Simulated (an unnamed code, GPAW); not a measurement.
# Ballistic transport through a Pb chain with an O atom bridging one bond, from relaxation to T(E), part 2 of 4

Wanted: T(E) of a Pb chain with an O atom bridging one bond at a relaxed geometry in two programs, beside the unrelaxed structure.

GPAW 26.7.0 and the unnamed code; unnamed-code plane waves; relaxation of the junction with the lead ends held (the session's first sound run).

So far. Step 2 (Relaxation): The relaxation lowered the energy of the cell by 1.20 eV.

**3. Plane-wave reference (PBE)**

Plane waves give the reference curve, free of the bias of atom-centred orbitals.

This step: unnamed-code plane waves; Landauer transmission by layers, zero bias (unnamed code).

File input.yaml:

```yaml
crystal:
  lattice:
    - [9.0, 0.0, 0.0]
    - [0.0, 9.0, 0.0]
    - [0.0, 0.0, 35.0]
  atoms:
    - { symbol: Pb, position: [0.5, 0.5, 0.0414285714] }
    - { symbol: Pb, position: [0.5, 0.5, 0.1242857143] }
    - { symbol: Pb, position: [0.5, 0.5, 0.2071428571] }
    - { symbol: Pb, position: [0.5, 0.5, 0.29] }
    - { symbol: Pb, position: [0.5882132603, 0.4879699733, 0.3699495858] }
    - { symbol: Pb, position: [0.3837608963, 0.5203140071, 0.4452963329] }
    - { symbol: O, position: [0.4876043315, 0.5037580417, 0.5002924348] }
    - { symbol: Pb, position: [0.3816161772, 0.5190948102, 0.5550604332] }
    - { symbol: Pb, position: [0.588547292, 0.4892347477, 0.6300343797] }
    - { symbol: Pb, position: [0.5, 0.5, 0.71] }
    - { symbol: Pb, position: [0.5, 0.5, 0.7928571429] }
    - { symbol: Pb, position: [0.5, 0.5, 0.8757142857] }
    - { symbol: Pb, position: [0.5, 0.5, 0.9585714286] }
kpoints:
  mp_grid: { grid: [1, 1, 2] }
hamiltonian:
  xc: pbe
scf:
  occupations: { method: fermi_dirac, width: 0.1 }
output:
  transmission:
    leads: [[0, 1]]
    e_range: [-2, 2]
    de: 0.025
    kmesh: [1, 1]
    reduced_basis: true
  write_potential: true
  write_density: true
  volumetric_format: npy
  elf: true
```

The run is started by

```
dft run input.yaml --threads 4 --pin off --max-ram 8192MiB --backend cpu --events-out ev --progress --plain --runs-dir out
```

Numbers of over 12 decimals in the logs are rounded to 6 here.

The program printed:

```text
[...]
Crystal: 13 atoms, lattice volume = 2835.000 Å³
Basis set: ecut = 420 eV, 55401 PW (Γ)
Bands: 105, of which v1, the nominal top of the filled ones, is band 87 counted from 1 (86 counted from 0)
Symmetry: 1 space group operations
[...]
k-points: 2
[...]
SCF iter   1: F=—  HF=-143429.214658 eV  |F-HF|=—  |Δ(HF+E_count)|=         —  Δρ=2.70e-3  dr2=5.60e0  ethr=1.77e-3  ⟨swp⟩=8.0  Hψ=874  notcnv=0
[...]
SCF iter   9: F=-143428.990952 eV  HF=-143428.990952 eV  |F-HF|=1.78e-8  |Δ(HF+E_count)|=   8.34e-8  Δρ=7.45e-7  dr2=4.58e-8  ethr=5.75e-11  ⟨swp⟩=7.0  Hψ=784  notcnv=0
SCF 1 converged in 9 iterations: F = -143428.990952 eV  dr2 = 4.58e-8
[...]
transmission: 44 of 264 steps passed
transmission: 88 of 264 steps passed
[...]
transmission: 264 of 264 steps passed
WARN: The output density's exchange-correlation potential varies sharply where the density is thin. Do not read a vacuum level from v_tot or v_xc, or from such a field of the output density. On a cell that repeats whose density bears no net charge and no dipole along the vacuum's axis use v_es (v_loc + v_h of the components); under efield.dipole_correction with no amplitude use v_es + v_field, which holds any externa [...]
SCF converged after 9 iterations
Free energy (F): -143428.990952 eV
[...]
Internal energy: -143428.503618 eV  (E = F + TS)
E sigma→0 (E₀):  -143428.747285 eV
Entropy (-TS):   -0.487335 eV (-37.487 meV/atom)
Fermi energy:    -2.082542 eV
[...]
--- Band table (eV) ---
  k-point 0: bands = [... 83 lower, -2.4328, -2.3785, -2.2901, -2.2477, -1.9459, -1.8988, -1.6843, -1.5920, ... 14 higher]
  k-point 1: bands = [... 83 lower, -2.4674, -2.3483, -2.2717, -2.1826, -1.9918, -1.9272, -1.6980, -1.5750, ... 14 higher]
--- Transmission ---
  basis      : 717 plane waves across, 44 finite elements along
  points     : 1, standing for a mesh of 1 x 1
  filling    : by the input's occupations and mesh, since the crystals that have channels conduct as metals do. If one of these is a semiconductor, that mesh has misplaced its level
  energies   : 161 from -2.000000 to 2.000000 eV about the Fermi level, 0.025000 eV apart; the leads are filled to 0.000000 eV, and channels, transmission and decay are at 0.000000 eV
  crystal 0  : Pb1, at the sites [0, 1], period 2.9000 Å, over 23.20 Å; its Hamiltonian steps by up to 8.5 meV
    offset         : up to 0.0000 Å between an atom of the period and one for which it stands
    filled         : 2.9 meV over the level at which it is neutral
    channels       : 3.000000e0 a spin
    conductance    : 2.8697e14 S/m² at 300 K; may be off by some 0.0 % by where its bands' edges are placed, 0.0 % from the distance to neutral
  junction   : crystal 0 to crystal 0, -0.00 to 32.10 Å
    transmission   : 2.208590e-1 a spin
    error estimate : 5.177318e-5 a spin from the reduction of the transverse basis, at the most 8.557301e-4 at 1.300000 eV
    conductance    : 2.1025e13 S/m² at 300 K (2.1026e13 on every other energy)
    error estimate : 0.0 % from the energy spacing and 0.0 % from band edges of the leads and from resonances (wavevectors taken as independent; lower de), 0.0 % from the reduction of the transverse basis, 2.2 % from the steps of its leads' Hamiltonians or their offsets (lay more layers), 0.4 % from the distance to neutral
    resistance     : 4.4078e-2 Ω µm² beyond half of each lead's own
```

Wall time 70 s (4 threads of Arm Neoverse V2, shared host); peak memory 3.4 GiB.

Numbers from this step:

* lead level: 0 eV from the Fermi level
* transmission at the Fermi level (one spin): 0.2209
* open channels of the lead at the Fermi level (one spin): 3
* step of the potential along the lead: 8.5 meV
* offset of the lead: 0 Å
* filling of the lead less its bulk value, in size: 2.9 meV
* conductance: 0.2198 G₀

One spin. The transmission, zone mean by energy, zero at the Fermi level:

```
energy (eV)  transmission, zone mean
     -2.000                   0.0113
     -1.900                   0.0121
     -1.800                   0.0126
     -1.700                   0.0130
     -1.600                   0.0133
     -1.500                   0.0137
     -1.400                   0.0142
     -1.300                   0.0149
     -1.200                   0.0161
     -1.100                   0.0181
     -1.000                   0.0217
     -0.900                   0.0294
     -0.800                   0.0525
     -0.700                    0.305
     -0.600                    0.133
     -0.500                   0.0987
     -0.400                   0.0952
     -0.300                    0.113
     -0.200                    0.147
     -0.100                    0.188
      0.000                    0.221
      0.100                    0.244
      0.200                    0.265
      0.300                    0.291
      0.400                    0.326
      0.500                    0.371
      0.600                    0.423
      0.700                    0.473
      0.800                    0.513
      0.900                    0.547
      1.000                    0.584
      1.100                    0.633
      1.200                    0.691
      1.300                    0.690
      1.400                    0.794
      1.500                    0.835
      1.600                    0.868
      1.700                    0.893
      1.800                    0.913
      1.900                    0.930
      2.000                    0.947
```

One spin. Open channels, zone mean against energy, zero at the Fermi level:

```
energy (eV)  open channels, zone mean
     -2.000                         1
     -1.900                         1
     -1.800                         1
     -1.700                         1
     -1.600                         1
     -1.500                         1
     -1.400                         1
     -1.300                         1
     -1.200                         1
     -1.100                         1
     -1.000                         1
     -0.900                         1
     -0.800                         1
     -0.700                         3
     -0.600                         3
     -0.500                         3
     -0.400                         3
     -0.300                         3
     -0.200                         3
     -0.100                         3
      0.000                         3
      0.100                         3
      0.200                         3
      0.300                         3
      0.400                         3
      0.500                         3
      0.600                         3
      0.700                         3
      0.800                         3
      0.900                         3
      1.000                         3
      1.100                         3
      1.200                         3
      1.300                         3
      1.400                         3
      1.500                         3
      1.600                         3
      1.700                         3
      1.800                         3
      1.900                         3
      2.000                         3
```

Crystal 0, spin -, k parallel (0, 0); distinct values, listed up to 1.5 1/Å. Table of Im kz of the slowest decaying states by energy, zero at the Fermi level:

```
energy (eV)  decay 1 (Å⁻¹)  decay 2 (Å⁻¹)  decay 3 (Å⁻¹)  decay 4 (Å⁻¹)
     -2.000          0.513          0.513           1.16           1.29
     -1.800          0.474          0.474           1.13           1.27
     -1.600          0.430          0.430           1.11           1.25
     -1.400          0.381          0.381           1.08           1.22
     -1.200          0.323          0.323           1.06           1.20
     -1.000          0.250          0.250           1.03           1.18
     -0.800          0.142          0.142           1.01           1.16
     -0.600          0.979           1.13           1.19           1.19
     -0.400          0.951           1.11           1.18           1.18
     -0.200          0.923           1.08           1.16           1.16
      0.000          0.893           1.06           1.14           1.14
      0.200          0.862           1.03           1.12           1.12
      0.400           0.83           1.01           1.10           1.10
      0.600          0.797          0.980           1.07           1.07
      0.800          0.762          0.953           1.05           1.05
      1.000          0.726          0.924           1.03           1.03
      1.200          0.688          0.895           1.01           1.01
      1.400          0.647          0.864          0.984          0.984
      1.600          0.604          0.833          0.960          0.960
      1.800          0.558          0.800          0.935          0.935
      2.000          0.507          0.766          0.910          0.910
```

Crystal 0, spin -, k parallel (0, 0). Table of Re kz of states that move upwards by energy, zero at the Fermi level:

```
energy (eV)  channel 1 (Å⁻¹)  channel 2 (Å⁻¹)  channel 3 (Å⁻¹)
     -2.000           -0.988                -                -
     -1.900           -0.974                -                -
     -1.800           -0.961                -                -
     -1.700           -0.949                -                -
     -1.600           -0.937                -                -
     -1.500           -0.926                -                -
     -1.400           -0.916                -                -
     -1.300           -0.906                -                -
     -1.200           -0.896                -                -
     -1.100           -0.886                -                -
     -1.000           -0.877                -                -
     -0.900           -0.868                -                -
     -0.800           -0.859                -                -
     -0.700           -0.850           0.0356           0.0377
     -0.600           -0.841            0.151            0.152
     -0.500           -0.832            0.212            0.212
     -0.400           -0.824            0.259            0.259
     -0.300           -0.815            0.299            0.299
     -0.200           -0.807            0.334            0.334
     -0.100           -0.799            0.366            0.367
      0.000           -0.791            0.396            0.397
      0.100           -0.783            0.425            0.425
      0.200           -0.775            0.451            0.451
      0.300           -0.767            0.477            0.477
      0.400           -0.759            0.501            0.501
      0.500           -0.751            0.525            0.525
      0.600           -0.743            0.547            0.547
      0.700           -0.736            0.569            0.569
      0.800           -0.728            0.591            0.591
      0.900           -0.720            0.612            0.612
      1.000           -0.713            0.632            0.633
      1.100           -0.705            0.653            0.653
      1.200           -0.698            0.672            0.673
      1.300           -0.691            0.692            0.692
      1.400           -0.683            0.712            0.712
      1.500           -0.676            0.731            0.731
      1.600           -0.668            0.750            0.750
      1.700           -0.661            0.769            0.769
      1.800           -0.654            0.788            0.788
      1.900           -0.647            0.807            0.807
      2.000           -0.640            0.827            0.827
```

The electrostatic potential energy of an electron (with the applied field's), less the Fermi level, planar mean oscillates, so the rows of the table below give means over windows of 2.77 Å about each position, cut where the curve ends. Its maxima inside the range that stand out by 2 % of the span (Å: eV): 2.9: 3.87, 5.8: 3.85, 8.8: 3.81, 11.5: 3.74, 14.3: 3.23, 16.9: 3.44, 18.2: 3.43, 20.9: 3.23, 23.5: 3.74, 26.2: 3.81, 29.2: 3.85, 32.1: 3.87. Its minima: 1.5: 2.04, 4.4: 2.06, 7.3: 2.01, 10.2: 1.99, 13.0: 1.79, 15.6: 1.51, 17.5: 3.08, 19.4: 1.51, 22.0: 1.79, 24.8: 1.99, 27.7: 2.01, 30.6: 2.06, 33.5: 2.04.

The electrostatic potential energy of an electron (with the applied field's), less the Fermi level, planar mean by z; means over each step:

```
z (Å)  electrostatic potential energy of an electron (with the applied field's), less the Fermi level, planar mean (eV)
 1.39                                                                                                              2.89
 4.16                                                                                                              2.90
 6.93                                                                                                              2.87
 9.70                                                                                                              2.85
12.47                                                                                                              2.69
15.24                                                                                                              2.36
18.01                                                                                                              2.87
20.78                                                                                                              2.34
23.55                                                                                                              2.80
26.32                                                                                                              2.92
29.09                                                                                                              2.97
31.86                                                                                                              2.98
34.63                                                                                                              2.68
```

The valence density, planar mean oscillates, so the rows of the table below give means over windows of 2.84 Å about each position, cut where the curve ends. Its maxima inside the range that stand out by 2 % of the span (Å: e/Å³): 1.5: 0.141, 4.4: 0.141, 7.3: 0.140, 10.2: 0.139, 13.0: 0.141, 15.6: 0.139, 17.5: 0.0877, 19.4: 0.139, 22.0: 0.141, 24.8: 0.139, 27.7: 0.140, 30.6: 0.141, 33.5: 0.141. Its minima: 2.9: 0.0145, 5.8: 0.0143, 8.8: 0.0147, 11.5: 0.0169, 14.3: 0.0181, 16.6: 0.0238, 18.4: 0.0240, 20.7: 0.0184, 23.5: 0.0169, 26.2: 0.0147, 29.2: 0.0143, 32.1: 0.0144.

The valence density, planar mean by z; means over each step:

z (Å), valence density, planar mean (e/Å³) and a bar from the least value:
```
     1.42      0.061 ##
     4.26      0.061 ##
     7.10      0.060 ##
     9.94      0.061 ###
    12.78      0.062 #####
    15.62      0.063 #######
    18.46      0.074 ##############################
    21.30      0.066 #############
    24.14      0.062 #####
    26.98      0.060 #
    29.82      0.060 #
    32.66      0.059
```

ELF in the ca plane at fractional y = 0.500, with atoms of Pb and O within 0.2 Å of it. It is the smooth field of the valence electrons, not physical close to the nuclei.

Values, 13 rows by 16 columns, each cell a mean:
```
0.00 0.00 0.01 0.04 0.04 0.01 0.00 0.00 0.00 0.00 0.00 0.00 0.00 0.03 0.04 0.02
0.03 0.04 0.09 0.18 0.20 0.10 0.01 0.00 0.00 0.00 0.00 0.00 0.06 0.18 0.20 0.13
0.14 0.14 0.21 0.37 0.42 0.30 0.08 0.00 0.00 0.00 0.00 0.03 0.21 0.40 0.41 0.27
0.28 0.28 0.30 0.45 0.44 0.43 0.19 0.01 0.03 0.06 0.01 0.08 0.38 0.44 0.46 0.36
0.38 0.37 0.35 0.40 0.22 0.40 0.31 0.04 0.22 0.36 0.05 0.16 0.43 0.25 0.36 0.37
0.37 0.29 0.32 0.35 0.10 0.34 0.37 0.14 0.55 0.76 0.19 0.26 0.43 0.12 0.28 0.36
0.36 0.13 0.25 0.35 0.35 0.38 0.36 0.30 0.58 0.66 0.30 0.35 0.38 0.36 0.33 0.37
0.34 0.37 0.40 0.39 0.27 0.28 0.33 0.14 0.42 0.62 0.22 0.20 0.34 0.26 0.32 0.43
0.28 0.40 0.43 0.36 0.14 0.21 0.42 0.23 0.27 0.21 0.31 0.27 0.37 0.10 0.27 0.43
0.16 0.25 0.28 0.20 0.04 0.14 0.51 0.49 0.31 0.14 0.49 0.50 0.34 0.02 0.13 0.26
0.07 0.08 0.09 0.05 0.00 0.06 0.43 0.58 0.26 0.09 0.54 0.54 0.20 0.00 0.02 0.08
0.01 0.01 0.01 0.00 0.00 0.01 0.18 0.34 0.10 0.03 0.30 0.29 0.05 0.00 0.00 0.00
0.00 0.00 0.00 0.00 0.00 0.00 0.02 0.06 0.02 0.01 0.06 0.04 0.00 0.00 0.00 0.00
```
Columns run along c (16.0 Å, from fractional 0.24 to 0.70 of the cell), rows up along a (9.0 Å). Atoms in or near the plane, at fractional coordinates: Pb at (0.29, 0.50), Pb at (0.37, 0.59), Pb at (0.45, 0.38), O at (0.50, 0.49), Pb at (0.56, 0.38), Pb at (0.63, 0.59).

Electrostatic potential energy in the ca plane at fractional y = 0.500, with atoms of Pb and O within 0.2 Å of it. With pseudopotentials it is smooth inside the atoms' cores, unlike the true potential.

Ten even steps from '0' (-43 eV) to '9' (2 eV), each cell a mean:
```
99999999999999999999999999999999999999999999
99999999999999999999999999999999999999999999
99999999999999999999999999999999999999999999
99999999999999999999999999999999999999999999
99999999999999999999999999999999999999999999
99999999999999999999999999999999999999999999
99999999998877899999999999999999999887789999
99999999997312589999999999999999998731158999
99987789983000068999999999999999998300006898
89852247871032048999999999999999997203204886
88500004873011058998899964799999998301105872
78302302786201378887678610288777888620037860
88401203888766788741137500176212588876678871
88720026899988998500004753672000178998899984
99875578999999998302203899971031068999999998
99998899999999998400004899971010168999999999
99999999999999998731137899985101589999999999
99999999999999999887778999998767899999999999
99999999999999999999899999999989999999999999
99999999999999999999999999999999999999999999
99999999999999999999999999999999999999999999
99999999999999999999999999999999999999999999
99999999999999999999999999999999999999999999
99999999999999999999999999999999999999999999
```
Columns run along c (16.0 Å, from fractional 0.24 to 0.70 of the cell; values clipped at the 3rd and 97th percentile), rows up along a (9.0 Å). Atoms in or near the plane, at fractional coordinates: Pb at (0.29, 0.50), Pb at (0.37, 0.59), Pb at (0.45, 0.38), O at (0.50, 0.49), Pb at (0.56, 0.38), Pb at (0.63, 0.59).

Valence density in the ca plane at fractional y = 0.500, with atoms of Pb and O within 0.2 Å of it. It is the smooth field of the valence electrons, not physical close to the nuclei.

Values in e/Å³, 13 rows by 16 columns, each cell a mean:
```
0.0 0.0 0.0 0.0 0.0 0.0 0.0 0.0 0.0 0.0 0.0 0.0 0.0 0.0 0.0 0.0
0.0 0.0 0.0 0.0 0.0 0.0 0.0 0.0 0.0 0.0 0.0 0.0 0.0 0.0 0.0 0.0
0.0 0.0 0.0 0.0 0.0 0.0 0.0 0.0 0.0 0.0 0.0 0.0 0.0 0.0 0.0 0.0
0.0 0.0 0.0 0.1 0.4 0.2 0.0 0.0 0.0 0.0 0.0 0.0 0.1 0.4 0.2 0.0
0.1 0.2 0.2 0.4 3.6 1.0 0.1 0.0 0.0 0.1 0.0 0.0 0.3 3.4 1.4 0.2
0.3 2.4 1.5 0.6 5.7 1.6 0.1 0.1 0.5 1.1 0.1 0.1 0.4 5.3 2.1 0.6
0.4 5.3 3.0 0.3 1.1 0.4 0.4 0.8 1.7 4.2 0.6 0.7 0.3 1.0 0.5 0.9
0.2 1.3 0.8 0.1 0.1 0.1 1.7 4.9 0.9 1.3 2.6 4.1 0.3 0.1 0.1 0.3
0.1 0.1 0.1 0.0 0.0 0.1 1.3 3.6 0.3 0.2 2.0 3.3 0.2 0.0 0.0 0.1
0.0 0.0 0.0 0.0 0.0 0.0 0.2 0.4 0.1 0.0 0.3 0.4 0.1 0.0 0.0 0.0
0.0 0.0 0.0 0.0 0.0 0.0 0.0 0.0 0.0 0.0 0.0 0.0 0.0 0.0 0.0 0.0
0.0 0.0 0.0 0.0 0.0 0.0 0.0 0.0 0.0 0.0 0.0 0.0 0.0 0.0 0.0 0.0
0.0 0.0 0.0 0.0 0.0 0.0 0.0 0.0 0.0 0.0 0.0 0.0 0.0 0.0 0.0 0.0
```
Columns run along c (16.0 Å, from fractional 0.24 to 0.70 of the cell), rows up along a (9.0 Å). Atoms in or near the plane, at fractional coordinates: Pb at (0.29, 0.50), Pb at (0.37, 0.59), Pb at (0.45, 0.38), O at (0.50, 0.49), Pb at (0.56, 0.38), Pb at (0.63, 0.59).

T at the Fermi level is 0.221 of 3 open channels a spin, without spin-orbit coupling, which is large for these atoms.

[end of part 2 of 4]

[Logs are printed without paths, hosts, clocks, repeated set-up lines and the standing remarks that a program may print on its own settings, such as how far it seeks lower states.]

[Hosts, paths, dates, database ids (printed as entryN), source tags and the programs' standing remarks are cut or masked in the printed files.]
